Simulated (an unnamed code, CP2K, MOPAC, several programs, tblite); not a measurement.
Energy against volume for Cd₂TeO, ordered on the wurtzite lattice (P3m1) with 4 atoms a cell, at fixed shape and fractional coordinates, computed by several methods (PBE and r2SCAN, where shown, with plane waves in the unnamed code); the cell shown is that of r2SCAN. With free coordinates or axes held, a curve is too stiff, and on another method's shape its minimum isn't the method's own volume. It is trigonal, P3m1 (No. 156); conventional cell a = 4.036 Å, c = 6.931 Å, 24.45 Å³ an atom. O has 4 Cd at 2.15–2.37 Å; Te has 4 Cd at 2.75–2.86 Å; Cd has 1 O at 2.15 Å and 3 Te at 2.75 Å; Cd has 3 O at 2.37 Å and 1 Te at 2.86 Å. All values are calculated for a non-magnetic cell, which may be hypothetical. Energies count from each curve's lowest point; fits are third-order Birch-Murnaghan.

```yaml
crystal:
  lattice:
    - [4.03627, 0.00000, 0.00000]
    - [-2.01814, 3.49552, 0.00000]
    - [0.00000, 0.00000, 6.93096]
  atoms:
    - { symbol: O, position: [0.66667, 0.33333, 0.00472] }
    - { symbol: Te, position: [0.33333, 0.66667, 0.48198] }
    - { symbol: Cd, position: [0.66667, 0.33333, 0.69383] }
    - { symbol: Cd, position: [0.33333, 0.66667, 0.06947] }
```

PM7 (MOPAC), on the shape of the cell shown, as a cluster of 72 atoms at the zone centre:
```
V (Å³/atom)  E (meV/atom)
     21.513        227.60
     22.980         47.11
     24.447          0.00
     25.914         51.63
     27.381        171.87
```
The points scatter about a smooth fit, a numerical artefact, so no fit is quoted.

PBE, on the shape of its own relaxed cell:
```csv
V (Å³/atom),E (meV/atom)
23.774,16.94
24.533,3.91
25.292,0.00
26.051,3.72
26.809,13.90
```
V₀ = 25.28 Å³ an atom and B₀ = 54 GPa.

PBE/DZVP (CP2K), on the shape of the cell shown:

| V (Å³/atom) | E (meV/atom) |
| --- | --- |
| 21.513 | 161.28 |
| 22.980 | 60.21 |
| 24.447 | 11.60 |
| 25.914 | 0.00 |
| 27.381 | 15.09 |

V₀ = 25.74 Å³ an atom and B₀ = 52 GPa.

GFN1-xTB (tblite), on the shape of the cell shown, as a cluster of 72 atoms at the zone centre:
```tsv
V (Å³/atom)	E (meV/atom)
21.513	231.38
22.980	114.51
24.447	44.77
25.914	9.42
27.381	0.00
```
The lowest point is an end point, so the minimum isn't bracketed.

GFN2-xTB (tblite), on the shape of the cell shown, as a cluster of 72 atoms at the zone centre:
```tsv
V (Å³/atom)	E (meV/atom)
21.513	233.70
22.980	122.13
24.447	52.12
25.914	14.20
27.381	0.00
```
The lowest point is an end point, so the minimum isn't bracketed.

Wall-clock times, where recorded: PBE single point in the unnamed code (5 runs, 4 atoms), 2.9 to 3.4 s each on 2 threads. They ran on Arm Neoverse V2. The times give a sense of scale. The hosts were shared with other jobs. The unnamed code was a development build.
